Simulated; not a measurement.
# A trial form of SiPdRu5

Level of theory: DFT PBE, scalar-relativistic, plane waves, PAW. Cutoff 420 eV, Gaussian smearing, Γ-centred meshes. Cell and atoms relax first on a coarse mesh, the cell is then made exact in the group found at 0.06 to 0.08 Å, and last on a converged mesh; the steps can't lower the symmetry of their start. No spin polarisation.

The guess for SiPdRu5 was proposed by analogy with related compounds (P4/mmm, No. 123). Its size is a guess.

```
Si Ru Pd
1.0
     3.80000    0.00000    0.00000
     0.00000    3.80000    0.00000
     0.00000    0.00000    6.40000
Si Ru Pd
1 5 1
Direct
  0.00000 0.00000 0.00000
  0.00000 0.50000 0.71500
  0.50000 0.00000 0.71500
  0.00000 0.50000 0.28500
  0.50000 0.00000 0.28500
  0.50000 0.50000 0.00000
  0.00000 0.00000 0.50000
```

The zero of energy is the elements' standard structures at the same level; no fitted shifts are applied.

**Question.** Where does the relaxation end?

**Answer.** The symmetry stays P4/mmm (No. 123). The volume per atom grows by 13.1 %, from 13.2 to 14.9 Å³. The shortest distance goes from 2.35 Å (Pd–Ru) to 2.60 Å (Si–Ru and Ru–Ru). The ratio c/a of the conventional cell changes by a factor of 1.25. Conventional cell: a = 3.680 Å, c = 7.716 Å. Si has 12 Ru at 2.60–2.68 Å; Ru on a site of symmetry 2mm has 6 Ru at 2.60–2.68 Å, 2 Pd at 2.65 Å and 2 Si at 2.68 Å; Ru on a site of symmetry 4/mmm is surrounded by 4 Si at 2.60 Å and 8 Ru at 2.68 Å; Pd has 8 Ru at 2.65 Å.

```cif
data_structure
_symmetry_space_group_name_H-M 'P4/mmm'
_symmetry_Int_Tables_number 123
_cell_length_a 3.6797
_cell_length_b 3.6797
_cell_length_c 7.7165
_cell_angle_alpha 90.000
_cell_angle_beta 90.000
_cell_angle_gamma 90.000
_cell_volume 104.49
loop_
_atom_site_label
_atom_site_type_symbol
_atom_site_symmetry_multiplicity
_atom_site_Wyckoff_symbol
_atom_site_fract_x
_atom_site_fract_y
_atom_site_fract_z
_atom_site_occupancy
Si1 Si 1 a 0.00000 0.00000 0.00000 1
Ru1 Ru 4 i 0.00000 0.50000 0.74785 1
Ru2 Ru 1 c 0.50000 0.50000 0.00000 1
Pd1 Pd 1 b 0.00000 0.00000 0.50000 1
```

**Question.** How does it come out in energy, and is it a metal?

**Answer.**

* Energy over the elements: +0.30 eV/atom
* Gap on the 8×8×4 mesh of the 7-atom cell: 0 eV (a metal)

It can't be a ground state, since the elements alone are lower.

The last run used Gaussian smearing of 0.10 eV. A structure relaxed within its symmetry needn't be a true minimum. Another cell of the same search, in P4/mmm, lies 213 meV/atom lower, so this cell isn't the stable form at this level.

Wall times with 7 atoms in the input, where recorded: PBE single point, 85 s; PBE cell relaxation (3 runs), 2.7 to 4 min each. They ran on one thread of Intel Xeon at 2.5 GHz (Skylake/Cascade Lake). Launch command: `dft run input.yaml --threads 1 --pin off --max-ram 2560MiB --backend cpu --events-out ev --progress --plain --runs-dir out`. The times give a sense of scale, and aren't a controlled comparison. The hosts were shared with other jobs. The program was a development build.
